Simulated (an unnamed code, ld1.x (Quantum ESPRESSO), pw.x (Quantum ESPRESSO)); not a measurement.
## tantalum (Ta): does the ultrasoft potential hold in the solid?

Ta, ultrasoft, made with ld1.x (Quantum ESPRESSO) 7.5 (PBE, scalar-relativistic). Core [Kr] 4d10 4f14, reference 5s2 5p6 5d3 6s2 6p0. Waves: 5s (bound): rcut 1.40, rcutus 1.45 bohr; 6s (bound): rcut 1.40, rcutus 1.45 bohr; 5p (bound): rcut 2.15, rcutus 2.70 bohr; 6p (bound, empty): rcut 2.15, rcutus 2.70 bohr; 5d (bound): rcut 2.10, rcutus 2.75 bohr; 5d channel at 1.95 Ry: rcut 2.10, rcutus 2.75 bohr. Local part: all-electron potential smoothed inside 1.25 bohr (lloc = -1). Core correction: none. Augmentation charge: PSQ, inside the norm-conserving radii.

Atomic tests: cutoffs needed: 21 Ry and 35 Ry (the cutoffs (Ry, on a coarse ladder) from which the occupation-weighted sum of valence levels, in a spherical-Bessel basis at the reference potential, stays within 10 and 1 mRy of its value at 400 Ry); ghost test: no extra level below or beside the all-electron valence levels (s, p, d, f tested) (spherical-Bessel basis up to 400 Ry, 20 bohr box); largest excitation error: +40 meV (all-electron minus pseudo) for 5s2 5p6 5d1 6s0 6p0, out of 7 test configurations.

Crystal test: fcc Ta in pw.x 7.5, no spin, 13³ k-points, Fermi–Dirac smearing 0.01 Ry, cutoffs 45/360 Ry. The reference is all-electron LAPW (unnamed code) with the same functional, mesh and smearing; V0 and B0 come from Birch–Murnaghan fits to the pressures at five volumes. Errors are pseudo minus all-electron; Δ is the rms difference of the E(V) curves that follow from these fits, minima aligned, over ±6 % about the mean V0. Mesh and smearing are coarse, so the numbers serve the comparison and aren't converged zero-temperature values; the lattice is a test structure that the element need not adopt.

All-electron: a0 = 4.224 Å (V0 = 18.84 Å³/atom), B0 = 188.4 GPa.

Task: How far does the potential miss the all-electron equation of state?

Result: mean pressure error (GPa): -0.81; a0 (Å): 4.218; a0 error (%): -0.14; B0 error (%): +1.5; Δ (meV/atom): 3.3.

```csv
V (Å³/atom),P all-electron (GPa),P pseudo (GPa)
17.984,9.60,8.77
18.458,4.06,3.27
18.931,-0.85,-1.67
19.404,-5.22,-6.03
19.878,-9.10,-9.91
```

Task: At the middle volume, how do free energy and pressure move when the wave cutoff is lowered (ecutrho held at 360 Ry)?

Result:

| cutoff (Ry) | shift of F (meV/atom) | shift of P (GPa) |
| --- | --- | --- |
| 20 | +194.5 | -6.63 |
| 27 | +27.4 | -0.73 |
| 36 | +3.8 | -0.00 |

The run at the middle volume (84 k-points, 8 iterations) took about 9.9 s on one core of a shared host (Neoverse-V2, 96 threads, 742 GiB, load 66).
